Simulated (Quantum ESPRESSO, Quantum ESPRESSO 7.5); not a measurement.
## black arsenene, 1 layer against a metal electrode: a series in the charge of the slab

Aim: how the results for black arsenene, 1 layer against a metal electrode change with the charge of the slab.

Main program and level: Quantum ESPRESSO 7.5; plane-wave DFT, PBE, GBRV ultrasoft pseudopotentials (geometry by pw.x at PBE-D3(BJ), GBRV ultrasoft).

## (1) The starting structure

The cell holds 4 atoms: 4 As. Its edges and angles: a = 4.750 Å, b = 3.680 Å, c = 18.480 Å, α = 90.0°, β = 90.0°, γ = 90.0°. It derives from As. Vacuum lies along c.

Set-up: The slab is relaxed neutral under PBE-D3(BJ), then held. ESM with bc3: vacuum below and a metal electrode about 6 Å above the top atoms. Fermi-Dirac smearing of 0.004 Ry and a dense mesh. Charges are set per cell from the starting area.

Members 2, 3, 4.5, 6, 7 and 8 took the same steps and show in the table alone.

## (2) Relaxing cell and ions of the reference

What the set-up leaves free in this member is relaxed.

Contents of ref.relax.in:

```
&control
  prefix = 'ref.relax'
  outdir = './out'
  pseudo_dir = './pseudo'
  nstep = 80
  forc_conv_thr = 0.0004
  calculation = 'vc-relax'
  etot_conv_thr = 1e-06
/
&system
  ibrav = 0
  nat = 4
  ntyp = 1
  ecutwfc = 50
  ecutrho = 250
  vdw_corr = 'grimme-d3'
  dftd3_version = 4
  occupations = 'smearing'
  smearing = 'fd'
  degauss = 0.004
/
&electrons
  conv_thr = 1e-09
  mixing_beta = 0.4
  electron_maxstep = 120
  mixing_mode = 'plain'
/
&ions
/
&cell
  cell_dofree = '2Dxy'
  press_conv_thr = 0.3
/
ATOMIC_SPECIES
  As  74.9216  as_pbe_v1.uspp.F.UPF
CELL_PARAMETERS angstrom
  4.75000000000000 0.00000000000000 0.00000000000000
  0.00000000000000 3.68000000000000 0.00000000000000
  0.00000000000000 0.00000000000000 18.48000000000000
ATOMIC_POSITIONS crystal
  As  0.090000000000 0.000000000000 0.432900432900
  As  0.410000000000 0.500000000000 0.438311688312
  As  0.590000000000 0.500000000000 0.561688311688
  As  0.910000000000 0.000000000000 0.567099567100
K_POINTS automatic
  8 8 1 0 0 0
```

Started as:

```console
> OMP_NUM_THREADS=1 mpirun -n 4 pw.x -nk 4 -in ref.relax.in > ref.relax.out
```

The program printed:

```text
Program PWSCF v.7.5 starts
[citation notice left out]

     Parallel version (MPI & OpenMP), running on       4 processor cores
     Number of MPI processes:                 4
     Threads/MPI process:                     1

     MPI processes distributed on     1 nodes
[...]
Current dimensions of program PWSCF are:
     Max number of different atomic species (ntypx) = 10
     Max number of k-points (npk) =  40000
     Max angular momentum in pseudopotentials (lmaxx) =  4
     Message from routine setup:
     using ibrav=0 with symmetry is DISCOURAGED, use correct ibrav instead

     K-points division:     npool     =       4
     Subspace diagonalization in iterative solution of the eigenvalue problem:
     a serial algorithm will be used

     G-vector sticks info
     --------------------
     sticks:   dense  smooth     PW     G-vecs:    dense   smooth      PW
     Sum        1247     999    289               145685   104211   16449

     Using Slab Decomposition

     bravais-lattice index     =            0
     lattice parameter (alat)  =       8.9762  a.u.
     unit-cell volume          =    2179.9172 (a.u.)^3
     number of atoms/cell      =            4
     number of atomic types    =            1
     number of electrons       =        20.00
     number of Kohn-Sham states=           14
     kinetic-energy cutoff     =      50.0000  Ry
     charge density cutoff     =     250.0000  Ry
     scf convergence threshold =      1.0E-09
     mixing beta               =       0.4000
     number of iterations used =            8  plain     mixing
     energy convergence thresh.=      1.0E-06
     force convergence thresh. =      4.0E-04
     press convergence thresh. =      3.0E-01
     Exchange-correlation= SLA  PW   PBE  PBE
                           (   1   4   3   4   0   0   0)
     nstep                     =           80

     celldm(1)=   8.976199  celldm(2)=   0.000000  celldm(3)=   0.000000
     celldm(4)=   0.000000  celldm(5)=   0.000000  celldm(6)=   0.000000

     crystal axes: (cart. coord. in units of alat)
               a(1) = (   1.000000   0.000000   0.000000 )
               a(2) = (   0.000000   0.774737   0.000000 )
               a(3) = (   0.000000   0.000000   3.890526 )

     reciprocal axes: (cart. coord. in units 2 pi/alat)
               b(1) = (  1.000000  0.000000  0.000000 )
               b(2) = (  0.000000  1.290761  0.000000 )
               b(3) = (  0.000000  0.000000  0.257035 )

     PseudoPot. # 1 for As read from file:
     ./pseudo/as_pbe_v1.uspp.F.UPF
     Pseudo is Ultrasoft + core correction, Zval =  5.0
     Generated by new atomic code, or converted to UPF format
     Using radial grid of  875 points,  6 beta functions with:
                l(1) =   0
                l(2) =   0
                l(3) =   1
                l(4) =   1
                l(5) =   2
                l(6) =   2
     Q(r) pseudized with  8 coefficients,  rinner =    1.300   1.300   1.300
                                                       1.300   1.300

     atomic species   valence    mass     pseudopotential
     As                5.00    74.92160     As( 1.00)

      4 Sym. Ops., with inversion, found

   Cartesian axes

     site n.     atom                  positions (alat units)
         1        As     tau(   1) = (   0.0900000   0.0000000   1.6842105  )
         2        As     tau(   2) = (   0.4100000   0.3873684   1.7052632  )
         3        As     tau(   3) = (   0.5900000   0.3873684   2.1852632  )
         4        As     tau(   4) = (   0.9100000   0.0000000   2.2063158  )

     --------------------------------------------
     DFT-D3 Dispersion Correction (3-body terms):
     --------------------------------------------
       Reference C6 values for interpolation:

         atom   Coordination number   C6
         As         0.000           525.90
         As         0.989           508.38
         As         1.979           482.50
         As         2.971           448.57

       Values used:

         atom   Coordination number  R0_AB[au]  C6      C8
         As         3.349            3.461    448.60  34552.50
         As         3.401            3.461    448.59  34551.66
         As         3.401            3.461    448.59  34551.66
         As         3.349            3.461    448.60  34552.50

         Molecular C6 ( Ry / a.u.^6 ) =      7177.55

     number of k points=    25  Fermi-Dirac smearing, width (Ry)=  0.0040
                       cart. coord. in units 2pi/alat
        k(    1) = (   0.0000000   0.0000000   0.0000000), wk =   0.0312500
        k(    2) = (   0.0000000   0.1613451   0.0000000), wk =   0.0625000
        k(    3) = (   0.0000000   0.3226902   0.0000000), wk =   0.0625000
        k(    4) = (   0.0000000   0.4840353   0.0000000), wk =   0.0625000
        k(    5) = (   0.0000000  -0.6453804   0.0000000), wk =   0.0312500
        k(    6) = (   0.1250000   0.0000000   0.0000000), wk =   0.0625000
        k(    7) = (   0.1250000   0.1613451   0.0000000), wk =   0.1250000
        k(    8) = (   0.1250000   0.3226902   0.0000000), wk =   0.1250000
        k(    9) = (   0.1250000   0.4840353   0.0000000), wk =   0.1250000
        k(   10) = (   0.1250000  -0.6453804   0.0000000), wk =   0.0625000
[...]
k(   25) = (  -0.5000000  -0.6453804   0.0000000), wk =   0.0312500

     Dense  grid:   145685 G-vectors     FFT dimensions: (  45,  36, 180)

     Smooth grid:   104211 G-vectors     FFT dimensions: (  45,  32, 160)

     Estimated max dynamical RAM per process >     231.90 MB

     Estimated total dynamical RAM >     820.90 MB

     Initial potential from superposition of free atoms

     starting charge      19.9990, renormalised to      20.0000

     negative rho (up, down):  1.559E-04 0.000E+00
     Starting wfcs are   16 randomized atomic wfcs

     total cpu time spent up to now is        3.7 secs

     per-process dynamical memory:   108.7 Mb

     Self-consistent Calculation

     iteration #  1     ecut=    50.00 Ry     beta= 0.40
     Davidson diagonalization with overlap
     ethr =  1.00E-02,  avg # of iterations =  2.2

     Threshold (ethr) on eigenvalues was too large:
     Diagonalizing with lowered threshold

     Davidson diagonalization with overlap
     ethr =  2.39E-04,  avg # of iterations =  2.5

     negative rho (up, down):  2.916E-05 0.000E+00

     total cpu time spent up to now is        9.1 secs

     total energy              =    -161.11905163 Ry
     estimated scf accuracy    <       0.04707869 Ry

[...]
atom    4 type  1   force =     0.03628089    0.00000000   -0.02098800

     Total force =     0.085642     Total SCF correction =     0.000025

     Computing stress (Cartesian axis) and pressure

     negative rho (up, down):  1.788E-04 0.000E+00
          total   stress  (Ry/bohr**3)                   (kbar)     P=        3.83
   0.00006167   0.00000000   0.00000316            9.07        0.00        0.47
   0.00000000   0.00001505   0.00000000            0.00        2.21        0.00
   0.00000316   0.00000000   0.00000135            0.47        0.00        0.20

     Energy error            =      1.7E-02 Ry
     Gradient error          =      3.7E-02 Ry/Bohr
     Cell gradient error     =      9.1E+00 kbar

     number of scf cycles    =   2
     number of bfgs steps    =   1

     enthalpy           old  =    -161.1196774958 Ry
     enthalpy           new  =    -161.1366389482 Ry

     CASE: enthalpy          _new < enthalpy          _old

     new trust radius        =       0.0794261589 bohr
     new conv_thr            =       0.0000000009 Ry

     new unit-cell volume =   2198.61599 a.u.^3 (   325.80128 Ang^3 )
     density =      1.52744 g/cm^3

CELL_PARAMETERS (angstrom)
   4.779083337   0.000000000   0.000000000
   0.000000000   3.688979231   0.000000000
   0.000000000   0.000000000  18.480000000

ATOMIC_POSITIONS (crystal)
As               0.0753536269        0.0000000000        0.4347050311
As               0.4248440138        0.5000000000        0.4362871377
As               0.5751559862        0.5000000000        0.5637128623
As               0.9246463731        0.0000000000        0.5652949689

[...]
NEW-OLD atomic charge density approx. for the potential
     New effective cutoffs (rho, wfc):  249.58   49.98

     negative rho (up, down):  2.390E-04 0.000E+00

     total cpu time spent up to now is       73.2 secs

     per-process dynamical memory:   115.3 Mb

     Self-consistent Calculation

     iteration #  1     ecut=    50.00 Ry     beta= 0.40
     Davidson diagonalization with overlap
     ethr =  1.00E-06,  avg # of iterations = 11.1

     negative rho (up, down):  1.804E-04 0.000E+00

     total cpu time spent up to now is       80.4 secs

     total energy              =    -161.14561431 Ry
     estimated scf accuracy    <       0.00054563 Ry

[...]
iteration #  8     ecut=    50.00 Ry     beta= 0.40
[...]
negative rho (up, down):  1.770E-04 0.000E+00

[...]
End of self-consistent calculation

[...]
the Fermi energy is    -1.1528 ev

!    total energy              =    -161.14568304 Ry
     estimated scf accuracy    <          3.6E-10 Ry
     smearing contrib. (-TS)   =      -0.00000191 Ry
     internal energy E=F+TS    =    -161.14568113 Ry

     The total energy is F=E-TS. E is the sum of the following terms:
     one-electron contribution =    -251.09565248 Ry
     hartree contribution      =     129.83196733 Ry
     xc contribution           =    -126.04156011 Ry
     ewald contribution        =      86.23050065 Ry
     DFT-D3 Dispersion         =      -0.07093652 Ry

     convergence has been achieved in   8 iterations

     negative rho (up, down):  1.770E-04 0.000E+00

     Forces acting on atoms (cartesian axes, Ry/au):

     atom    1 type  1   force =    -0.01049312    0.00000000    0.00913211
     atom    2 type  1   force =     0.01072395    0.00000000   -0.01092881
     atom    3 type  1   force =    -0.01072395    0.00000000    0.01092881
     atom    4 type  1   force =     0.01049312    0.00000000   -0.00913211

     Total force =     0.029256     Total SCF correction =     0.000010

     Computing stress (Cartesian axis) and pressure

     negative rho (up, down):  1.770E-04 0.000E+00
          total   stress  (Ry/bohr**3)                   (kbar)     P=       -1.25
  -0.00000613   0.00000000   0.00000006           -0.90        0.00        0.01
   0.00000000  -0.00002180   0.00000000            0.00       -3.21        0.00
   0.00000006   0.00000000   0.00000236            0.01        0.00        0.35

     Energy error            =      9.0E-03 Ry
     Gradient error          =      1.1E-02 Ry/Bohr
     Cell gradient error     =      3.2E+00 kbar

     number of scf cycles    =   3
     number of bfgs steps    =   2

     enthalpy           old  =    -161.1366389482 Ry
     enthalpy           new  =    -161.1456830379 Ry

     CASE: enthalpy          _new < enthalpy          _old

     new trust radius        =       0.0402453386 bohr
     new conv_thr            =       0.0000000003 Ry

     new unit-cell volume =   2198.25125 a.u.^3 (   325.74723 Ang^3 )
     density =      1.52769 g/cm^3

CELL_PARAMETERS (angstrom)
   4.781167447   0.000000000   0.000000000
   0.000000000   3.686759490   0.000000000
   0.000000000   0.000000000  18.480000000

ATOMIC_POSITIONS (crystal)
As               0.0719429293        0.0000000000        0.4353232586
As               0.4283196811        0.5000000000        0.4355658967
As               0.5716803189        0.5000000000        0.5644341033
As               0.9280570707        0.0000000000        0.5646767414

[...]
NEW-OLD atomic charge density approx. for the potential
     New effective cutoffs (rho, wfc):  249.63   49.98

     negative rho (up, down):  1.980E-04 0.000E+00

     total cpu time spent up to now is      103.7 secs

     per-process dynamical memory:   115.3 Mb

[...]
!    total energy              =    -161.14691469 Ry
[...]
Total force =     0.003883     Total SCF correction =     0.000010
[...]
number of bfgs steps    =   3
[...]
new trust radius        =       0.0082403496 bohr
[...]
!    total energy              =    -161.14705564 Ry
[...]
Total force =     0.002030     Total SCF correction =     0.000006
[...]
number of bfgs steps    =   4
[...]
WARNING: bfgs curvature condition failed, Theta= 0.982
     new trust radius        =       0.0090645159 bohr
[...]
!    total energy              =    -161.14718584 Ry
[...]
Total force =     0.001903     Total SCF correction =     0.000005
[...]
number of bfgs steps    =   5
[...]
new trust radius        =       0.0135971345 bohr
[...]
!    total energy              =    -161.14735626 Ry
[...]
Total force =     0.002687     Total SCF correction =     0.000003
[...]
number of bfgs steps    =   6
[...]
new trust radius        =       0.0203971901 bohr
[...]
!    total energy              =    -161.14757309 Ry
[...]
Total force =     0.003873     Total SCF correction =     0.000003
[...]
number of bfgs steps    =   7
[...]
new trust radius        =       0.0306005006 bohr
[...]
!    total energy              =    -161.14850863 Ry
[...]
Total force =     0.007679     Total SCF correction =     0.000004
[...]
number of bfgs steps    =  14
[...]
new trust radius        =       0.0510825070 bohr
[...]
!    total energy              =    -161.14863152 Ry
[...]
Total force =     0.010542     Total SCF correction =     0.000006
[...]
number of bfgs steps    =  15
[...]
new trust radius        =       0.0564375551 bohr
[...]
Self-consistent Calculation

     iteration #  1     ecut=    50.00 Ry     beta= 0.40
[...]
[key lines of the parts left out:]
the Fermi energy is    -0.8752 ev
convergence has been achieved in   7 iterations
```

Run time: 11 min. Hardware: 4 MPI ranks of Intel Xeon Platinum 8259CL at 2.50GHz (Skylake/Cascade Lake), shared host; peak memory 1.1 GiB; 44 min of CPU time.

The steps of the relaxation (22 of 23):

| step | energy less that of the first step (eV) | largest force (eV/Å) | volume (Å³) |
| --- | --- | --- | --- |
| 1 | 0.0000 | 1.8514 | 323.03 |
| 2 | -0.2308 | 1.1238 | 324.65 |
| 3 | -0.3538 | 0.3937 | 325.80 |
| 4 | -0.3706 | 0.0695 | 325.75 |
| 5 | -0.3725 | 0.0316 | 325.18 |
| 6 | -0.3743 | 0.0334 | 324.57 |
| 7 | -0.3766 | 0.0454 | 323.68 |
| 8 | -0.3795 | 0.0563 | 322.37 |
| 9 | -0.3830 | 0.0662 | 320.45 |
| 10 | -0.3862 | 0.0844 | 317.68 |
| 11 | -0.3877 | 0.0786 | 315.15 |
| 13 | -0.3894 | 0.0176 | 313.91 |
| 14 | -0.3908 | 0.0467 | 313.34 |
| 15 | -0.3923 | 0.1168 | 312.69 |
| 16 | -0.3939 | 0.1616 | 311.95 |
| 17 | -0.3959 | 0.1720 | 311.11 |
| 18 | -0.3987 | 0.1442 | 309.83 |
| 19 | -0.4009 | 0.0570 | 308.26 |
| 20 | -0.4012 | 0.0211 | 308.31 |
| 21 | -0.4013 | 0.0030 | 308.47 |
| 22 | -0.4013 | 0.0018 | 308.49 |
| 23 | -0.4005 | 0.0013 | 308.49 |

```
cell as run  before  after  change
      a (Å)   4.750  4.499  -5.3 %
      b (Å)   3.680  3.710  +0.8 %
```

The atoms that moved most (Å, along periodic axes as changes of fractional coordinates times the final cell, across vacuum about the mean position):

```csv
atom,dx,dy,dz,length
As3,-0.128,0.000,0.067,0.144
As2,0.128,0.000,-0.067,0.144
As4,0.127,0.000,-0.033,0.131
As1,-0.127,0.000,0.033,0.131
```

 The last row is no step: it is a fresh SCF in the final cell with a new plane-wave basis, +1 meV from the row before.

This step gave:

```
free energy             : -2192.5454 eV
energy at zero smearing : -2192.5449 eV
Fermi energy            : -0.7622 eV
```

(Part 1 of 3 ends here.)

[Logs are printed without paths, hosts, clocks, repeated set-up lines and the standing remarks that a program may print on its own settings, such as how far it seeks lower states.]

[Hosts, paths, dates, database ids (printed as entryN), source tags and the programs' standing remarks are cut or masked in the printed files.]

[Maps of the electrostatic potential energy from the unnamed code leave out the sawtooth potential of an applied field or a dipole correction, so their vacuum need not be flat; planar profiles and work functions include it.]
